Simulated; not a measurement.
## LaBi, a known structure type with other elements, at an estimated volume

```
CELL_PARAMETERS angstrom
0.00000 3.29881 3.29881
3.29881 0.00000 3.29881
3.29881 3.29881 0.00000
ATOMIC_POSITIONS crystal
Bi 0.00000 0.00000 0.00000
La 0.50000 0.50000 0.50000
```

Level: PBE, no spin polarisation; 420 eV; 7×7×7 Γ-centred mesh; tetrahedron occupations; fixed geometry.

Problem. How is the charge shared?

Solution. Bader charges in e: La +1.43, Bi -1.43. In the mean La gives up most and Bi takes most.

Problem. What does the stress say?

Solution. The pressure is 1.6 GPa (compression positive), so with the atoms held at these fractions the cell would first expand.

Problem. What do density and ELF say about some of the short contacts?

Solution. Bi–La at 3.30 Å: least valence density 0.19 e/Å³ and ELF 0.25 there. Both are smooth PAW fields, read partly inside the augmentation spheres.

Problem. What happens at the Fermi level?

Solution. It is a metal, with about 0.17 states/eV a cell as the mean within 0.25 eV of the Fermi level, mostly Bi p (43 %), La d (40 %) and La f (15 %).

Origin: a known structure type with other elements, at an estimated volume, so it need not be a known compound. Caveats: empty levels are not fully converged; forces and stress under tetrahedra may miss the slope of the energy; f levels without a U or exact exchange are poorly placed.

Cost: the run behind this (2 atoms in its input) took 13 s of wall time on one thread (processor not recorded). The program was a development build.
